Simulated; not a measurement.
**Settings compared: NaYbSe2**

Input:

```yaml
crystal:
  lattice:
    - [1.944584, 3.368119, 0.0]
    - [-1.944584, 3.368119, 0.0]
    - [-1.944584, 1.122703, 7.157423]
  atoms:
    - { symbol: Na, position: [0.5, 0.0, 0.5] }
    - { symbol: Yb, position: [0.0, 0.0, 0.0] }
    - { symbol: Se, position: [0.2653, 0.4694, 0.7959] }
    - { symbol: Se, position: [0.7347, 0.5306, 0.2041] }
  symmetry: { tolerance: 0.0003 }
kpoints:
  mp_grid: { grid: [6, 6, 6], shift: [0, 0, 0] }
magnetization:
  spin_polarized: false
scf:
  occupations: { method: fermi_dirac }
hamiltonian:
  pseudopotentials: { kind: paw }
  xc: r2scan
basis:
  ecutwfc: 500
output:
  forces: true
  stress: true
  eigenvalues: true
```

Run with:

```bash
dft run input.yaml --threads 1 --pin off --max-ram 2560MiB --backend cpu --events-out ev --progress --plain --runs-dir out
```

Origin of the cell: a known structure type with other elements, at an estimated volume, so it need not be a known compound.

The smearing width isn't typed, so it takes its default of 0.1 eV.

Output of this run (shortened):

```
SCF iter   1: F=—  HF=-26257.120859 eV  Δρ=1.59e-2  dr2=2.01e-1  dr2_τ=6.28e-2
SCF iter   2: F=—  HF=-26257.474828 eV  Δρ=4.46e-2  dr2=1.71e0  dr2_τ=4.78e-3  defer=46  recentre
SCF iter   3: F=—  HF=-26257.160192 eV  Δρ=5.00e-3  dr2=2.91e-2  dr2_τ=5.35e-4  defer=41
SCF iter   4: F=—  HF=-26257.171528 eV  Δρ=1.10e-2  dr2=1.00e-1  dr2_τ=3.72e-4  defer=42  recentre
SCF iter   5: F=—  HF=-26257.159673 eV  Δρ=1.39e-3  dr2=1.89e-3  dr2_τ=6.63e-5  defer=43
[… 3 lines left out …]
SCF iter   9: F=—  HF=-26257.159382 eV  Δρ=2.47e-4  dr2=7.14e-5  dr2_τ=2.68e-7  defer=41
SCF iter  10: F=—  HF=-26257.159379 eV  Δρ=3.23e-5  dr2=8.31e-7  dr2_τ=4.60e-8  defer=41
SCF iter  11: F=—  HF=-26257.159380 eV  Δρ=3.48e-5  dr2=2.10e-6  dr2_τ=3.04e-8  defer=41
SCF iter  12: F=—  HF=-26257.159380 eV  Δρ=2.03e-5  dr2=3.24e-7  dr2_τ=2.70e-9  defer=41
SCF iter  13: F=-26257.159380 eV  HF=-26257.159380 eV  Δρ=2.77e-6  dr2=1.34e-8  dr2_τ=6.72e-10
SCF 1 converged in 13 iterations: F = -26257.159380 eV  dr2 = 1.34e-8
SCF converged after 13 iterations
Free energy (F): -26257.159380 eV
Harris-Foulkes:  -26257.159380 eV  (|F-HF|=1.03e-8)
Internal energy: -26257.000559 eV  (E = F + TS)
E sigma→0 (E₀):  -26257.079969 eV
Entropy (-TS):   -0.158821 eV (-39.705 meV/atom)
Fermi energy:    8.484203 eV
--- Per-component energies (eV) ---
  E_band       = -977.897853
  E_kinetic    = 735.247216
  E_local      = -13655.764806  (includes V_loc(G=0)·N_el)
  E_nonlocal   = -559.631528
  E_hartree    = 6237.361752
  E_xc         = -405.062059
  E_vxc        = -510.869092  (∫ρ·V_xc dr)
  E_paw        = -11464.181854  (= ΣΔE_a)
  E_vpaw       = 508.502966  (= ΣTr[D̂ρ^β])
  E_aug_tail   = -0.000418  (compensation charges beyond the density's cutoff)
  E_vtau       = 29.903929  (kinetic-family band-sum trace: ∫τ·v_τ [+ j·A + Jᵃ·Aᵃ] dr)
  E_ewald      = -7142.262261
  E_core_change = -2.706601  (= ΣΔE_core)
  E_smearing   = -0.158821  (= −TS)
  Σ components = -26257.159380   (vs F -26257.159380, Δ=0.00e0)
--- Forces (eV/Å), atoms counted from 1 ---
  atom   1  Na     0.000000     0.000000     0.000000
  atom   2  Yb     0.000000    -0.000000     0.000000
  atom   3  Se    -0.000000     0.000000    -1.877781
  atom   4  Se     0.000000    -0.000000     1.877781
  max |Σ_I F_I| component: 6.66e-16 eV/Å
--- Stress (GPa, compression-positive) ---
        9.646834       0.000000       0.000000
       -0.000000       9.646834       0.000001
        0.000000       0.000001       5.608358
  P = ⅓ Tr σ = 8.3007 GPa (83.007 kbar)
```

The same input was run again with these changes:

1. `scf.mixing.preconditioner` default → resta; `scf.convergence.dr2_threshold` default → 0.0001
2. `basis.ecutwfc` 500 → "58.8 Ry"; `scf.eigensolver.kind` default → davidson; `basis.precision` default → f64
3. `scf.occupations.method` fermi_dirac → methfessel_paxton; `scf.occupations.width` default → 0.025; `basis.xc_grid` default → 3
4. `crystal.symmetry` { tolerance: 0.0003 } → { detect: false }; `scf.algorithm` default → density_mixing

| run | end | SCF iterations | P (GPa) | max force component (eV/Å) | moment (μB) | ΔE(σ→0) (meV/atom) |
| --- | --- | --- | --- | --- | --- | --- |
| base | converged | 13 | 8.30 | 1.878 | – | 0 |
| 1 | converged | 10 | 8.30 | 1.878 | – | 0.00 |
| 2 | converged | 13 | 8.30 | 1.878 | – | -0.56 |
| 3 | converged | 13 | 8.17 | 1.792 | – | 1.27 |
| 4 | converged | 13 | 8.30 | 1.878 | – | 0.00 |

Energies are compared only where functional, datasets, charge and starting cell are the same.

Caveats of the base run: f shells without a U or exact exchange are poorly placed; no spin polarisation, so a magnetic state may lie lower; no spin-orbit coupling, though heavy elements are present; the k mesh is coarse if the cell is a metal.

Run 1: the SCF threshold is loose for forces.

Time of the base run: 12 s on 1 thread of Intel(R) Xeon(R) 6975P-C (Granite Rapids) (shared host), peak memory 0.71 GiB, from the program's own first density.
